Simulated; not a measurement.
The cell is BeSiP2 as one 8-atom ordering (I-42d) on the zincblende lattice; cell and atoms were relaxed with r2SCAN. Be has 4 P at 2.17 Å; P has 2 Be at 2.17 Å and 2 Si at 2.25 Å; Si has 4 P at 2.25 Å.

Space group I-42d (No. 122). a = 5.117 Å, b = 5.117 Å, c = 10.199 Å, α = 90.00°, β = 90.00°, γ = 90.00°

| atom | site | symmetry | x | y | z |
| --- | --- | --- | --- | --- | --- |
| Be | 4a | -4.. | 0.0000 | 0.0000 | 0.0000 |
| P | 8d | .2. | 0.2366 | 0.2500 | 0.1250 |
| Si | 4b | -4.. | 0.5000 | 0.5000 | 0.0000 |

3 runs of the program on this cell differ in the functional (and in the settings that go with it). Levels are in eV from each run's valence top; v1 is the last filled band, c1 the first empty one.

Run A, mean stress -0.6 GPa (compression positive):

| point | v2 | v1 | c1 | c2 |
| --- | --- | --- | --- | --- |
| Γ | 0.00 | 0.00 | 1.87 | 2.70 |
| X | -0.89 | -0.89 | 3.33 | 3.33 |
| P | -1.22 | -1.22 | 3.83 | 3.83 |
| N | -1.74 | -1.17 | 3.84 | 4.05 |
| M | -1.70 | -1.70 | 1.88 | 1.88 |
| S | -1.25 | -1.08 | 2.40 | 3.82 |

Run B, mean stress 0.0 GPa (compression positive):

| point | v2 | v1 | c1 | c2 |
| --- | --- | --- | --- | --- |
| Γ | -0.01 | 0.00 | 1.46 | 2.22 |
| X | -0.84 | -0.84 | 2.87 | 2.87 |
| P | -1.16 | -1.16 | 3.36 | 3.36 |
| N | -1.68 | -1.12 | 3.29 | 3.53 |
| M | -1.62 | -1.62 | 1.48 | 1.48 |
| S | -1.21 | -1.03 | 1.94 | 3.33 |

Run C, mean stress -0.7 GPa (compression positive):

| point | v2 | v1 | c1 | c2 |
| --- | --- | --- | --- | --- |
| Γ | 0.00 | 0.00 | 2.54 | 3.38 |
| X | -0.91 | -0.91 | 4.01 | 4.01 |
| P | -1.24 | -1.24 | 4.52 | 4.52 |
| N | -1.76 | -1.20 | 4.53 | 4.75 |
| M | -1.73 | -1.73 | 2.56 | 2.56 |
| S | -1.27 | -1.11 | 3.07 | 4.51 |

Question: Match the runs to r2SCAN, HSE06, PBE0.

Answer: A is HSE06, B is r2SCAN, C is PBE0. In order of the gap: r2SCAN 1.46, HSE06 1.87, PBE0 2.54 eV. The stress vanishes for r2SCAN, which relaxed the cell.

No spin polarisation and no zero-point or thermal motion; the cell was built from a prototype and may be hypothetical.

The program warns that its thresholds are loose for a hybrid's stress.

The meshes of the hybrids are coarse, so their gaps aren't converged to the digits shown.
